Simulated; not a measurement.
## Two states of LaHfMnBe2

```
CELL_PARAMETERS angstrom
0.08701 3.98015 -0.03822
4.06548 0.08701 0.01255
2.05992 2.08328 -5.15758
ATOMIC_POSITIONS crystal
Mn 0.73321 0.23425 0.49906
Hf 0.26615 0.75589 0.47709
Be 0.40342 0.35789 0.25959
Be 0.60477 0.63280 0.76167
La 0.02545 0.98849 0.99733
```

The numbers come from plane-wave PAW DFT: PBE, 420 eV, 5×5×4 (shifted by 0, 0.5, 0 steps) k points, fermi-dirac occupations (width 0.0127 eV). Nothing was relaxed.

State A: Mn1 up (collinear spin). State B: no moments (no spin polarisation).

Compare the two self-consistent states.

State A is lower by 55.1 meV an atom at zero smearing.

| state | free energy (meV/atom) | largest moment in a small sphere (μB) | net moment (μB/cell) | gap on mesh (eV) | pressure (GPa) | largest force (eV/Å) |
| --- | --- | --- | --- | --- | --- | --- |
| A | 0.0 | 2.18 | 2.02 | metal | 9.6 | 2.27 |
| B | 54.9 | 0.00 | 0.00 | metal | 6.8 | 2.00 |

Origin: a cell with a point defect, so it need not be a known compound. Caveats: the k mesh is coarse if the cell is a metal; atoms or cell far from equilibrium.

Of two timed runs behind this (inputs of 5 atoms), the shorter needed 10 s of wall time and the longer 86 s, on one thread (processor not recorded). The program was a development build.
